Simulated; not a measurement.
**Ba₃Te: from a trial structure to a relaxed crystal**

Level of theory: DFT PBE, scalar-relativistic, plane waves, PAW. Cutoff 420 eV, Γ-centred k mesh, Gaussian smearing, no spin polarisation in the final step.

Ba₃Te was placed on the Li3N structure type (P6/mmm, No. 191), with Te in place of N, Ba in place of Li, at a guessed volume.

```
Ba Te
1.0
     5.50740    0.00000    0.00000
    -2.75370    4.76955    0.00000
     0.00000    0.00000    5.81249
Ba Te
3 1
Direct
  0.00000 0.00000 0.50000
  0.33333 0.66667 0.00000
  0.66667 0.33333 0.00000
  0.00000 0.00000 0.00000
```

Cell and atoms relax at zero pressure; the relaxation can't lower the symmetry of the start. After a coarse first stage the cell is made exact in the group found at 0.06 Å.

The zero of energy is the elements' standard structures at the same level; no fitted shifts are applied.

Which crystal results?

It keeps P6/mmm (No. 191). The result has the Li3N structure. Conventional cell: a = 6.313 Å, c = 6.664 Å. Ba on Wyckoff site b (1 atom of the primitive cell) is coordinated by 2 Te at 3.33 Å; Ba on Wyckoff site c (2 atoms of the primitive cell) has 3 Ba at 3.64 Å and 3 Te at 3.64 Å; Te has 2 Ba at 3.33 Å and 6 Ba at 3.64 Å.

```cif
data_structure
_symmetry_space_group_name_H-M 'P6/mmm'
_symmetry_Int_Tables_number 191
_cell_length_a 6.3132
_cell_length_b 6.3132
_cell_length_c 6.6643
_cell_angle_alpha 90.000
_cell_angle_beta 90.000
_cell_angle_gamma 120.000
_cell_volume 230.03
loop_
_atom_site_label
_atom_site_type_symbol
_atom_site_symmetry_multiplicity
_atom_site_Wyckoff_symbol
_atom_site_fract_x
_atom_site_fract_y
_atom_site_fract_z
_atom_site_occupancy
Ba1 Ba 1 b 0.00000 0.00000 0.50000 1
Ba2 Ba 2 c 0.33333 0.66667 0.00000 1
Te1 Te 1 a 0.00000 0.00000 0.00000 1
```

What are its volume, energy, density and gap?

The volume per atom is 57.51 Å³. The density is 3.90 g/cm³, the energy over the elements is -0.45 eV/atom and the gap on the 12×12×8 mesh is 0 eV (a metal).

The final run used a 12×12×8 mesh on its 4-atom cell and 0.10 eV smearing. For metals, differences of a few meV/atom aren't resolved. Spin–orbit coupling is left out. Symmetry constrained the relaxation, so the result can be a saddle point.

Cost: 3 runs of about 2.1 core-minutes in all, on Intel Xeon 6975P-C (Granite Rapids) (shared hosts).